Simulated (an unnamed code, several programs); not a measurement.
ZnGeAs2 as one 4-atom ordering (P3m1) on the wurtzite lattice, relaxed with PBE in the unnamed code (plane waves, PAW): it is trigonal, P3m1 (No. 156); conventional cell a = 4.058 Å, c = 6.653 Å, 23.72 Å³ an atom. Around Zn lie 4 As at 2.41–2.59 Å; around Ge lie 4 As at 2.43–2.57 Å; around As lie 3 Ge at 2.57 Å and 1 Zn at 2.59 Å; around As lie 3 Zn at 2.41 Å and 1 Ge at 2.43 Å. The cell was then scaled with its shape and fractional coordinates held, which makes it stiffer than a relaxed compression. The structure was generated, not taken from experiment, and needn't be the ground state; spin polarisation is off.

```tsv
V (Å³/atom)	E (meV/atom)
22.294	17.91
23.717	0.00
24.428	3.52
25.140	13.65
```

Problem. Pass a cubic E = c₀ + c₁u + c₂u² + c₃u³, with u = V − 23.895 Å³, through these points.

Solution. c₀ = 0.19, c₁ = +2.429, c₂ = 7.474, c₃ = -0.5969 (meV and Å³).

Problem. Where is the minimum, and what bulk modulus follows?

Solution. dE/du = 0 at u = -0.159, so V₀ = 23.74 Å³. B = V₀ d²E/dV² = 23.74 × (2c₂ + 6c₃u) = 23.74 × 15.519 = 368 meV/Å³, and 1 meV/Å³ is 0.16022 GPa: 59 GPa. A third-order Birch-Murnaghan fit to all five points gives 23.73 Å³ and 58 GPa.

Problem. Predict the energy and the pressure at the withheld volume, 23.005 Å³.

Solution. With u = -0.890: E ≈ 4.37 meV and P = −dE/dV ≈ +1.97 GPa. The run gives 4.32 meV and, from its stress, +1.96 GPa.

Timing: 5 of the runs behind this (PBE single point; inputs of 4 atoms) took 2.6 to 2.7 s of wall time each (median 2.6 s), on 2 threads of Arm Neoverse V2. Launch command: `dft run input.yaml --threads 2 --pin off --max-ram 2764MiB --backend cpu --events-out ev --progress --plain --runs-dir out`. The hosts were shared, and the unnamed code was a development build.
